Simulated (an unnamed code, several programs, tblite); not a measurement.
Energy against volume for LuBi built on the zincblende prototype, at fixed shape and fractional coordinates, computed by several methods (PBE and r2SCAN, where shown, with plane waves in the unnamed code); the cell shown is that of r2SCAN. Space group F-43m (No. 216), cubic; a = 6.925 Å in the conventional setting, 41.51 Å³ an atom. Lu is surrounded by 4 Bi at 3.00 Å; Bi is surrounded by 4 Lu at 3.00 Å. No spin polarisation and no zero-point or thermal motion; the cell was built from a prototype and may be hypothetical. Energies count from each curve's lowest point; fits are third-order Birch-Murnaghan.

```
Lu Bi
1.0
     0.00000    3.46236    3.46236
     3.46236    0.00000    3.46236
     3.46236    3.46236    0.00000
Lu Bi
1 1
Direct
  0.00000 0.00000 0.00000
  0.25000 0.25000 0.25000
```

light PBE (260 eV, its own mesh), on the shape of the cell shown:
```tsv
V (Å³/atom)	E (meV/atom)
38.186	124.27
39.846	143.49
41.506	51.93
43.167	0.00
44.827	2.82
46.487	12.86
```
The points scatter about a smooth fit, as a low cutoff and a light mesh can make them, so no fit is quoted.

GFN2-xTB (tblite), on the shape of the cell shown, as a cluster of 64 atoms at the zone centre:
```tsv
V (Å³/atom)	E (meV/atom)
36.526	304.71
39.016	159.74
41.506	68.41
43.997	19.02
46.487	0.00
```
The lowest point is an end point, so the minimum isn't bracketed.

Problem. PBE, on the shape of its own relaxed cell, gives
```
V (Å³/atom)  E (meV/atom)
     40.016         17.62
     41.293          4.07
     42.570          0.00
     43.847          4.08
     45.124         15.12
```
What equilibrium volume and bulk modulus follow?

Solution. V₀ = 42.54 Å³ an atom and B₀ = 34 GPa.

Problem. GFN1-xTB (tblite), on the shape of the cell shown, as a cluster of 64 atoms at the zone centre, gives
```csv
V (Å³/atom),E (meV/atom)
36.526,115.86
39.016,32.07
41.506,0.00
43.997,4.17
46.487,34.64
```
What equilibrium volume and bulk modulus follow?

Solution. V₀ = 42.37 Å³ an atom and B₀ = 35 GPa.

Problem. r2SCAN, on the shape of its own relaxed cell, gives
```tsv
V (Å³/atom)	E (meV/atom)
39.016	19.53
40.261	4.56
41.506	0.00
42.752	4.40
43.997	16.51
```
What equilibrium volume and bulk modulus follow?

Solution. V₀ = 41.49 Å³ an atom and B₀ = 38 GPa.

Wall time of the runs, where recorded: PBE single point in the unnamed code (11 runs, 2 atoms), 0.46 to 2.5 s each on 2 threads; r2SCAN single point in the unnamed code (5 runs, 2 atoms), 4.9 to 6 s each on 2 threads. They ran on Arm Neoverse V1. The times give a sense of scale, and aren't a controlled comparison. The hosts were shared, and the unnamed code was a development build.
